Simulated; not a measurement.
# ThSi2Pt2, a known structure type with other elements, at an estimated volume

```
Si Pt Th
1.0
     0.00063    4.20585    0.01114
     4.22875    0.00063    0.01063
     2.10246    2.09044   -4.86666
Si Pt Th
2 2 1
Direct
  0.37333 0.38158 0.25842
  0.61835 0.61135 0.76673
  0.74736 0.25426 0.50369
  0.23837 0.73679 0.51562
  0.01409 0.00047 0.99906
```

Method: r2SCAN, no spin polarisation; PAW, plane waves to 500 eV, 5×5×4 (shifted by 0.5, 0, 0 steps) mesh, fermi-dirac occupations (width 0.0128 eV), atoms fixed.

Formation energy: -1.05 eV an atom against the elements' usual phases (free molecules for gases, crystals otherwise, with no correction for O₂ or N₂), so it is bound against them; other compounds may still compete. Relaxing would lower it.
Charges: Bader charges in e: Th +1.93, Si +0.42 to +0.52, Pt -1.43. In the mean Th gives up most and Pt takes most.
Stress: The pressure is 7.9 GPa (compression positive), so with the atoms held at these fractions the cell would first expand; the forces are large, so a full relaxation may end otherwise. The principal stresses 6.1, 8.3, 9.4 GPa differ, so its shape would change too.
Forces: The largest is on Si1: 1.12 eV/Å, components (-0.61, -0.02, 0.93). It makes 155° with the line to a nearest neighbour, Pt4 at 2.39 Å, pointing away from it.
Electronic structure: It is a metal, with about 2.5 states/eV a cell as the mean within 0.25 eV of the Fermi level, mostly Pt d (33 %), Th d (22 %) and Si p (22 %).

Origin: a known structure type with other elements, at an estimated volume, so it need not be a known compound. Caveats: the k mesh is coarse if the cell is a metal.

Time and hardware: the run behind this (5 atoms in its input) needed 1.8 min (wall time) on one thread (processor not recorded). The program was a development build.
